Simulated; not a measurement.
# LuAg (CsCl-type structure)

Level of theory: DFT, PBE, scalar-relativistic, no spin polarisation; plane waves to 420 eV with PAW datasets, 10×10×10 k-mesh, Gaussian smearing of 0.05 eV; PAW files: the program's generated set soft_2.

Space group Pm-3m (No. 221). a = 3.567 Å, b = 3.567 Å, c = 3.567 Å, α = 90.00°, β = 90.00°, γ = 90.00°
```json
{"atom": "Lu", "site": "1a", "symmetry": "m-3m", "x": "0.0000", "y": "0.0000", "z": "0.0000"}
{"atom": "Ag", "site": "1b", "symmetry": "m-3m", "x": "0.5000", "y": "0.5000", "z": "0.5000"}
```

The start was a prototype's sites filled with these elements, not a measured cell.

The cell above was scaled in volume, its shape and atoms being fixed by the lattice's symmetry. Energies are counted from the cell above.

| V (Å³/atom) | ΔE (meV/atom) | P from the stress (GPa) |
| --- | --- | --- |
| 21.452 | 17.70 | 4.80 |
| 21.792 | 9.07 | 3.34 |
| 22.246 | 2.15 | 1.58 |
| 22.700 | 0.00 | 0.01 |
| 23.154 | 2.07 | -1.39 |
| 23.609 | 7.85 | -2.63 |
| 24.290 | 22.60 | -4.25 |
| 24.971 | 43.64 | -5.61 |

Q: Do the energies and the pressures agree? Compare −ΔE/ΔV between neighbouring points (1 meV/Å³ = 0.1602 GPa) with the mean of their pressures.

A: 
```json
{"interval (Å³/atom)": "21.45 to 21.79", "−ΔE/ΔV (GPa)": "4.1", "mean P (GPa)": "4.1"}
{"interval (Å³/atom)": "21.79 to 22.25", "−ΔE/ΔV (GPa)": "2.4", "mean P (GPa)": "2.5"}
{"interval (Å³/atom)": "22.25 to 22.70", "−ΔE/ΔV (GPa)": "0.8", "mean P (GPa)": "0.8"}
{"interval (Å³/atom)": "22.70 to 23.15", "−ΔE/ΔV (GPa)": "-0.7", "mean P (GPa)": "-0.7"}
{"interval (Å³/atom)": "23.15 to 23.61", "−ΔE/ΔV (GPa)": "-2.0", "mean P (GPa)": "-2.0"}
{"interval (Å³/atom)": "23.61 to 24.29", "−ΔE/ΔV (GPa)": "-3.5", "mean P (GPa)": "-3.4"}
{"interval (Å³/atom)": "24.29 to 24.97", "−ΔE/ΔV (GPa)": "-4.9", "mean P (GPa)": "-4.9"}
```
They differ by 0.04 GPa at most.

Q: What do the two routes give for V0, B0 and B0′?

A: A third-order Birch–Murnaghan fit of the energies: V0 = 22.70 Å³/atom, B0 = 74 GPa, B0′ = 5.0. A polynomial of P in ln V, with B = −dP/d ln V at P = 0: V0 = 22.70 Å³/atom, B0 = 74 GPa, B0′ = 4.8.

B0·V0 = 74.2 GPa × 22.70 Å³ = 10.51 eV/atom sets the scale: near the minimum ΔE ≈ ½ B0 V0 x², with x = V/V0 − 1, and a pressure of 0.7 GPa squeezes the volume by about 1 %. At the ends of the curve: x = −5.5 % predicts 15.8 meV/atom and the run gives 17.7; x = +10.0 % predicts 52.7 meV/atom and the run gives 43.6. The curve is steeper than the parabola on the compressed side and flatter on the expanded side: the bulk modulus rises with pressure.

These numbers lack spin–orbit coupling. The run is a metal.

Run times: 8 of the runs behind this (PBE single point; inputs of 2 atoms) took 2 to 13 s of wall time each (median 2.7 s), on 2 threads of Arm Neoverse V1. Launch command: `dft run input.yaml --threads 2 --pin off --max-ram 2662MiB --backend cpu --events-out ev --progress --plain --runs-dir out`. The hosts were shared, so the times are rough. The program was a development build.
